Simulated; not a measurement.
# Relaxing an invented CuGe3Sb2I structure

All numbers below come from DFT PBE, scalar-relativistic, plane waves, PAW. Cutoff 420 eV, Gaussian smearing, Γ-centred meshes. Cell and atoms relax first on a coarse mesh, the cell is then made exact in the group found at 0.06 to 0.08 Å, and last on a converged mesh; the steps can't lower the symmetry of their start. Collinear spin, starting moments Cu 1.0 μB; the moments died out early, so the last step has no spin.

The guess for CuGe3Sb2I was made by a generator: species swapped into a database cell of Ba3ZnN2O (P4/mmm, No. 123), with Ge on the Ba sites, I on the Zn sites, Sb on the N sites and Cu on the O sites. Lengths were set from tabulated atomic sizes, so they are only a guess.

```yaml
crystal:
  lattice:
    - [4.32795, 0.00000, 0.00000]
    - [0.00000, 4.32795, 0.00000]
    - [0.00000, 0.00000, 9.69185]
  atoms:
    - { symbol: Cu, position: [0.00000, 0.00000, 0.50000] }
    - { symbol: Ge, position: [0.00000, 0.00000, 0.21788] }
    - { symbol: Ge, position: [0.00000, 0.00000, 0.78212] }
    - { symbol: Ge, position: [0.50000, 0.50000, 0.50000] }
    - { symbol: Sb, position: [0.50000, 0.50000, 0.80054] }
    - { symbol: Sb, position: [0.50000, 0.50000, 0.19946] }
    - { symbol: I, position: [0.50000, 0.50000, 0.00000] }
```

The zero of energy is the elements' standard structures at the same level; no fitted shifts are applied.

Task: Where does the relaxation end?

Result: The symmetry stays P4/mmm (No. 123). The volume per atom grows by 1.3 %, from 25.9 to 26.3 Å³. The shortest distance goes from 1.93 Å (Sb–I) to 2.37 Å (Cu–Ge). The ratio c/a of the conventional cell changes by a factor of 1.45. Conventional cell: a = 3.838 Å, c = 12.478 Å. Cu has 2 Ge at 2.37 Å and 4 Ge at 2.71 Å; around Ge on a site of symmetry 4mm lie 1 Cu at 2.37 Å and 4 Sb at 2.85 Å; around Ge on a site of symmetry 4/mmm lie 4 Cu at 2.71 Å and 2 Sb at 3.24 Å; Sb has 4 Ge at 2.85 Å, 1 I at 3.00 Å and 1 Ge at 3.24 Å; I is surrounded by 2 Sb at 3.00 Å.

```
Cu Ge Sb I
1.0
     3.83830    0.00000    0.00000
     0.00000    3.83830    0.00000
     0.00000    0.00000   12.47772
Cu Ge Sb I
1 3 2 1
Cartesian
  0.0000 0.0000 6.2389
  0.0000 0.0000 3.8649
  0.0000 0.0000 8.6128
  1.9191 1.9191 6.2389
  1.9191 1.9191 9.4780
  1.9191 1.9191 2.9997
  1.9191 1.9191 0.0000
```

Task: Give its energy and gap.

Result:

- Energy over the elements: +0.19 eV/atom
- Gap on the 8×8×4 mesh of the 7-atom cell: 0 eV (a metal)

It can't be a ground state, since the elements alone are lower.

The last run used Gaussian smearing of 0.10 eV. These runs have no spin–orbit coupling, which can matter for I and Sb. No Hubbard U is applied to the 3d shell of Cu. The reference form of I is held partly by dispersion forces, which this level lacks. A structure relaxed within its symmetry needn't be a true minimum. Another cell of the same search, in Pmm2, lies 35 meV/atom lower, so this cell isn't the stable form at this level.

Time and hardware: 3 of the runs behind this (PBE cell relaxation; inputs of 7 atoms) took 2.5 to 5.5 min of wall time each, on 1 to 4 threads of Intel Xeon Platinum 8259CL (Skylake/Cascade Lake). Launch command of the longest: `dft run input.yaml --threads 4 --pin off --max-ram 10240MiB --backend cpu --events-out ev --progress --plain --runs-dir out`. The hosts were shared with other jobs. The program was a development build.
